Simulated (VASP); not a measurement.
GaAs, 4 atoms in the cell. The structure is orthorhombic, space group Imm2 (No. 44). The conventional cell has a = 3.896 Å, b = 4.120 Å, c = 5.827 Å, α = 90.00°, β = 90.00°, γ = 90.00°. Ga (site symmetry mm2) has 4 As at 2.46 to 2.50 Å as nearest neighbours. As (site symmetry mm2) is surrounded by 4 Ga at 2.46 to 2.50 Å. The cell was built by a generator and isn't the measured one.

```yaml
Program: VASP 6.6.1
Task: electrostatic potential
Functional: LDA
Potentials_or_basis: VASP PAW LDA potentials, release 64 (Ga_d, As)
Cutoff: 520 eV
k_mesh: 7 × 5 × 8
Occupations: gaussian, width 0.02 eV
Spin: no spin polarisation
Further_INCAR_settings: ALGO = Normal; EDIFF = 1e-06
```

Potentials or basis: VASP PAW LDA potentials, release 64 (Ga_d, As).

The run is started by

```console
$ cat potpaw_LDA.64/Ga_d/POTCAR potpaw_LDA.64/As/POTCAR > POTCAR
$ mpirun -np 1 vasp_std > vasp.out
```

Hardware: 1 thread of AMD EPYC 9R45 96-Core Processor (Zen 5), with other jobs on the host.

Task: Estimate the wall time of this run.

Result: Wall time 54 s on 1 thread of AMD EPYC 9R45 96-Core Processor (Zen 5), on a shared host, peak memory 0.21 GiB. Counts: scf iterations 13, k points 60.
